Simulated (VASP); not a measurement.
From an unnamed-code input to VASP: BeS (distorted zincblende)

Unnamed-code input

```yaml
crystal:
  lattice:
    - [-0.0071, 2.4095, 2.4583]
    - [2.4701, -0.0561, 2.5073]
    - [2.445, 2.4334, -0.031]
  atoms:
    - { symbol: Be, position: [0.9795, 0.0405, 0.9845] }
    - { symbol: S, position: [0.2508, 0.2456, 0.2497] }
kpoints:
  mp_grid: { grid: [8, 8, 8] }
hamiltonian:
  xc: pbesol
scf:
  occupations: { method: fermi_dirac, width: 0.02 }
  n_extra_bands: 4
output:
  forces: true
  stress: true
  eigenvalues: true
```

Question: Write VASP inputs for this cell and level of theory.

Answer: 

INCAR

```
ISIF = 2
ISMEAR = -1
PREC = Accurate
NELM = 120
LCHARG = .FALSE.
GGA = PS
LASPH = .TRUE.
NBANDS = 11
IBRION = -1
SIGMA = 0.02
LREAL = .FALSE.
ENCUT = 520
LWAVE = .FALSE.
NSW = 0
EDIFF = 1E-7
```

KPOINTS

```
KPOINTS created by Atomic Simulation Environment
0
Gamma
8 8 8
0 0 0
```

POSCAR

```
Be S
 1.0000000000000000
    -0.0071000000000000    2.4095000000000000    2.4582999999999999
     2.4701000000000000   -0.0561000000000000    2.5072999999999999
     2.4449999999999998    2.4333999999999998   -0.0310000000000000
 Be  S
   1   1
Cartesian
  2.5001870999999998  4.7535154999999998  2.4789309999999998
  1.2153923799999999  1.1981444200000000  1.2245938199999999
```

VASP ran with the recommended PBE PAW datasets (8 valence electrons in the cell). Other inputs would serve too.

```
                                           unnamed       VASP
gap between bands v and c on the k mesh    2.65 eV    2.66 eV
         least direct gap on the k mesh    4.62 eV    4.63 eV
                               pressure   -4.1 GPa   -4.0 GPa
                          largest force  0.73 eV/Å  0.74 eV/Å
```

Each program uses its own PAW datasets. VASP's cell holds 8 valence electrons and the unnamed code's 8. The unnamed code's stress includes a Pulay correction; VASP's doesn't.

Timing: the PBEsol single point behind this (2 atoms in its input) needed 31 s (wall time) on one MPI rank of Intel Xeon 6975P-C. The command was `mpirun -np 1 vasp_std`. The host was shared with other jobs, which can slow a run.
